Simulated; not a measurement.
Here is an unrelaxed guess for Al3Ni.

```
CELL_PARAMETERS angstrom
4.31750 2.49271 0.88131
-4.31750 2.49271 0.88131
0.00000 -4.98542 0.88131
ATOMIC_POSITIONS crystal
Al 0.50000 0.00000 0.50000
Al 0.50000 0.50000 0.00000
Al 0.00000 0.50000 0.50000
Ni 0.00000 0.00000 0.00000
```

Computed with DFT PBE, scalar-relativistic, plane waves, PAW. Settings: cutoff 420 eV, Γ-centred mesh 6×6×6 on the computed 4-atom cell, Gaussian smearing of 0.10 eV; collinear spin from starting moments 0.0 0.0 0.0 2.0 μB.

Formation energies are uncorrected and refer to the elements' standard structures at the same level.

Question: How far from equilibrium is it?

Answer: The pressure is 1.0 GPa (the mean over three directions, positive in compression), the largest force is 0.00 eV/Å (symmetry fixes the atoms), and the energy is −0.04 eV/atom against the elements. The shortest distance is 2.64 Å.

Question: Is it a good guess?

Answer: A good one: relaxing gains under 0.1 eV/atom (the start's value is from the coarse mesh, so the gain is rough) in 8 ionic steps and ends at −0.07 eV/atom on the finer mesh. The symmetry stays R-3m (No. 166). The volume per atom grows by 1.5 %, from 14.2 to 14.4 Å³. The shortest distance goes from 2.64 Å (Al–Ni, Al–Al and Ni–Ni) to 2.62 Å (Al–Ni and Al–Al). Conventional cell: a = 8.474 Å, c = 2.786 Å. Around Al lie 2 Ni at 2.62 Å, 4 Al at 2.62 Å, 2 Al at 2.79 Å, 2 Ni at 3.07 Å and 4 Al at 3.07 Å; Ni is surrounded by 6 Al at 2.62 Å, 2 Ni at 2.79 Å and 6 Al at 3.07 Å.

The last run used an 18×18×18 mesh for its 4-atom cell and Gaussian smearing of 0.10 eV. Trial moments died out on the coarse mesh, so the last step has no spin; another magnetic start might hold. The relaxation can't lower the symmetry of the start, and the grade says only how near the guess is to its own end. A structure relaxed within its symmetry needn't be a true minimum. Another cell of Al3Ni relaxed alike, in I4/mmm, lies 144 meV/atom lower, so this cell isn't the stable form at this level.

Wall-clock times with 4 atoms in the input, where recorded: PBE single point, 23 s; PBE cell relaxation (2 runs), 3.2 to 10 min each. They ran on one thread of Intel Xeon at 2.5 GHz (Skylake/Cascade Lake). Launch command: `dft run input.yaml --threads 1 --pin off --max-ram 2560MiB --backend cpu --events-out ev --progress --plain --runs-dir out`. This isn't a like-for-like benchmark. The hosts were shared, and the program was a development build.
